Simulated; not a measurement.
Cu Kα1 powder pattern (kinematic, no thermal factors).
| 2θ (°) | relative intensity |
| --- | --- |
| 19.91 | 1 |
| 24.44 | 100 |
| 28.30 | 1 |
| 31.72 | 2 |
| 34.84 | 1 |
| 40.45 | 76 |
| 47.83 | 47 |
| 58.54 | 12 |
| 64.39 | 18 |
| 73.56 | 24 |
| 78.85 | 13 |
| 87.48 | 8 |

The pattern is computed from a structure relaxed with DFT PBE, scalar-relativistic, plane waves, PAW. No spin polarisation. Its elements are Cd, Se, Te.

Problem. Give the structure.

Solution. Cd$_{4}$TeSe$_{3}$.
Space group P-43m (No. 215). a = 6.302 Å, b = 6.302 Å, c = 6.302 Å, α = 90.00°, β = 90.00°, γ = 90.00°
```
atom  site  symmetry       x       y       z
  Cd    4e       .3m  0.7416  0.7416  0.2584
  Te    1a      -43m  0.0000  0.0000  0.0000
  Se    3c     -42.m  0.0000  0.5000  0.5000
```

A pattern alone doesn't exclude other cells with like lines; this is the one computed.

The structure comes from a generated guess; another structure or a mixture of phases may lie lower.

Wall-clock times with 8 atoms in the input, where recorded: PBE cell relaxation, 6 min; PBE single point, 8.7 min. They ran on one thread of Intel Xeon at 2.5 GHz (Skylake/Cascade Lake). This isn't a like-for-like benchmark. The hosts were shared, and the program was a development build.
